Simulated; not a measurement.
# GdZn (CsCl-type structure)

Computed with an electronic-structure code (plane waves, PAW, 420 eV cutoff): PBE, scalar-relativistic, collinear spin, 10×10×10 k-mesh, Gaussian smearing of 0.05 eV. The datasets are the program's generated set soft_2.

```cif
data_structure
_symmetry_space_group_name_H-M 'Pm-3m'
_symmetry_Int_Tables_number 221
_cell_length_a 3.6062
_cell_length_b 3.6062
_cell_length_c 3.6062
_cell_angle_alpha 90.000
_cell_angle_beta 90.000
_cell_angle_gamma 90.000
_cell_volume 46.90
loop_
_atom_site_label
_atom_site_type_symbol
_atom_site_symmetry_multiplicity
_atom_site_Wyckoff_symbol
_atom_site_fract_x
_atom_site_fract_y
_atom_site_fract_z
_atom_site_occupancy
Gd1 Gd 1 a 0.00000 0.00000 0.00000 1
Zn1 Zn 1 b 0.50000 0.50000 0.50000 1
```

The start was a prototype's sites filled with these elements; the Crystallography Open Database holds the compound in this structure.

Magnetic state: ferromagnetic, site spin moments Gd 7.16 μB.

**Question.** Which orbitals carry the states at the Fermi level, and how many states are there?

**Answer.** Within 0.1 eV of it: Gd 5d 73 %, Gd 4f 21 % (shares among the projected shells; no valence p shell of Gd is among them). The density of states at the Fermi level is about 2.1 states/eV per cell, averaged over 0.3 eV.

Density of states (tetrahedra, averaged over 0.4 eV; states/eV per cell of 2 atoms; energy in eV from the Fermi level; projections on Löwdin-orthogonalised atomic orbitals, summed over sites):

| E | total | Gd 4f up | Gd 4f down | Gd 5d up | Gd 5d down | Zn 4s |
| --- | --- | --- | --- | --- | --- | --- |
| -5.65 | 0.3 | 0.0 | 0.0 | 0.0 | 0.0 | 0.1 |
| -5.25 | 0.4 | 0.0 | 0.0 | 0.0 | 0.0 | 0.2 |
| -4.85 | 2.0 | 1.4 | 0.0 | 0.1 | 0.0 | 0.3 |
| -4.45 | 16.5 | 15.9 | 0.0 | 0.1 | 0.1 | 0.3 |
| -4.05 | 1.5 | 0.1 | 0.0 | 0.3 | 0.2 | 0.7 |
| -3.65 | 1.0 | 0.0 | 0.0 | 0.1 | 0.3 | 0.5 |
| -3.25 | 0.3 | 0.0 | 0.0 | 0.1 | 0.1 | 0.1 |
| -2.85 | 0.2 | 0.0 | 0.0 | 0.1 | 0.0 | 0.0 |
| -2.45 | 0.3 | 0.0 | 0.0 | 0.1 | 0.0 | 0.0 |
| -2.05 | 0.4 | 0.0 | 0.0 | 0.2 | 0.1 | 0.0 |
| -1.65 | 0.9 | 0.0 | 0.0 | 0.4 | 0.1 | 0.0 |
| -1.25 | 1.5 | 0.0 | 0.0 | 0.6 | 0.3 | 0.0 |
| -0.85 | 1.6 | 0.0 | 0.1 | 0.4 | 0.6 | 0.0 |
| -0.45 | 1.5 | 0.0 | 0.1 | 0.7 | 0.4 | 0.0 |
| -0.05 | 2.1 | 0.0 | 0.3 | 1.0 | 0.3 | 0.0 |
| 0.35 | 2.8 | 0.0 | 1.9 | 0.2 | 0.4 | 0.0 |
| 0.75 | 15.9 | 0.0 | 14.2 | 0.6 | 0.7 | 0.0 |
| 1.15 | 2.3 | 0.0 | 0.4 | 0.9 | 0.6 | 0.1 |
| 1.55 | 1.2 | 0.0 | 0.0 | 0.7 | 0.1 | 0.1 |
| 1.95 | 1.9 | 0.0 | 0.1 | 0.7 | 0.7 | 0.1 |
| 2.35 | 2.1 | 0.0 | 0.1 | 0.6 | 0.9 | 0.1 |
| 2.75 | 2.2 | 0.0 | 0.1 | 0.9 | 0.8 | 0.1 |
| 3.15 | 1.5 | 0.0 | 0.0 | 0.6 | 0.5 | 0.0 |
| 3.55 | 1.2 | 0.0 | 0.0 | 0.4 | 0.4 | 0.0 |
| 3.95 | 1.8 | 0.0 | 0.0 | 0.4 | 0.9 | 0.1 |
| 4.35 | 1.0 | 0.0 | 0.0 | 0.2 | 0.5 | 0.1 |
| 4.75 | 1.1 | 0.0 | 0.0 | 0.1 | 0.4 | 0.1 |
| 5.15 | 1.2 | 0.0 | 0.0 | 0.2 | 0.3 | 0.2 |

Without a U the 4f levels of Gd lie too near the Fermi level, so their share of the states there, and what hangs on it, is overstated. These numbers lack spin–orbit coupling. Site moments are of spin, integrated over atomic spheres. The moments were started parallel, and the real magnetic order may be another.

The run behind this (2 atoms in its input, 2 SCF iterations) took 18 s on 2 threads of Arm Neoverse V2, with a peak memory of 0.47 GiB. The command was `dft run input.yaml --threads 2 --pin off --max-ram 2662MiB --backend cpu --events-out ev --progress --plain --runs-dir out`. The host was shared, and the program was a development build.
